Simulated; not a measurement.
# B3C under compression: one row to predict

It was reached by relaxing an invented guess, and it needn't be the stable form of this composition.

Computed with DFT PBE, scalar-relativistic, plane waves, PAW. Cutoff 420 eV, Γ-centred 12×12×12 mesh (8-atom cell), Gaussian smearing of 0.10 eV, no spin polarisation.

```cif
data_structure
_symmetry_space_group_name_H-M 'R-3m:H'
_symmetry_Int_Tables_number 166
_cell_length_a 4.0732
_cell_length_b 4.0732
_cell_length_c 14.0392
_cell_angle_alpha 90.000
_cell_angle_beta 90.000
_cell_angle_gamma 120.000
_cell_volume 201.72
loop_
_atom_site_label
_atom_site_type_symbol
_atom_site_symmetry_multiplicity
_atom_site_Wyckoff_symbol
_atom_site_fract_x
_atom_site_fract_y
_atom_site_fract_z
_atom_site_occupancy
B1 B 18 h 0.29018 0.14509 0.94679 1
C1 C 6 c 0.66667 0.33333 0.77935 1
```

The cell was set to several volumes, with shape and atoms relaxed at each where symmetry leaves them free. Pressure is positive in compression, and energies count from the lowest row. No row has a gap on its mesh.

| row | V (Å³/atom) | P (GPa) | ΔE (meV/atom) |
| --- | --- | --- | --- |
| 1 | 7.396 | 31.20 | 89.7 |
| 2 | 7.649 | ? | ? |
| 3 | 7.901 | 13.63 | 20.4 |
| 4 | 8.153 | 6.37 | 4.8 |
| 5 | 8.405 | -0.03 | 0.0 |
| 6 | 8.657 | -5.65 | 4.6 |
| 7 | 8.909 | -10.60 | 17.5 |
| 8 | 9.246 | -16.25 | 45.9 |

Task: Find B = −V·ΔP/ΔV from rows 4 and 6 and from rows 1 and 3, and from the two its slope B′ and its value B0 at zero pressure.

Result: Rows 4 and 6 give −(8.153 + 8.657)/2 × (-5.65 − (6.37))/(8.657 − 8.153) = 200.5 GPa at a mean pressure of 0.36 GPa. Rows 1 and 3 give −(7.396 + 7.901)/2 × (13.63 − (31.20))/(7.901 − 7.396) = 266.1 GPa at a mean pressure of 22.41 GPa. So B′ = (266.1 − 200.5)/(22.41 − (0.36)) = 2.98 and B0 = 200.5 − 2.98 × (0.36) = 199.4 GPa. A third-order Birch–Murnaghan fit to all the energies gives B0 = 199.6 GPa and B′ = 3.2.

Task: Estimate the pressure and energy of row 2.

Result: From row 5, V0 = 8.405 × (1 + (-0.03)/199.4) = 8.404 Å³/atom. Murnaghan's form P = (B0/B′)·[(V0/V)^B′ − 1] gives (199.4/2.98) × [(8.404/7.649)^2.98 − 1] = 21.67 GPa; the computed pressure is 21.86 GPa, so the estimate is off by -0.19 GPa. The work of compression from row 3, with the mean of the two pressures, gives ΔE = 20.4 + (21.67 + 13.63)/2 × (7.901 − 7.649)/160.2 × 1000 = 48.2 meV/atom (1 eV/Å³ = 160.2 GPa); the computed value is 48.1 meV/atom.

All volumes keep the k mesh of the relaxed cell. Symmetry constrained the relaxation, so the result can be a saddle point.

Wall-clock times with 8 atoms in the input, where recorded: PBE fixed-volume relaxation (7 runs), 1.7 to 3.2 min each; PBE cell relaxation (2 runs), 39 s to 3.8 min each. They ran on one thread of Intel Xeon at 2.5 GHz (Skylake/Cascade Lake). Launch command: `dft run input.yaml --threads 1 --pin off --max-ram 2560MiB --backend cpu --events-out ev --progress --plain --runs-dir out`. The times give a sense of scale, and aren't a controlled comparison. The hosts were shared with other jobs. The program was a development build.
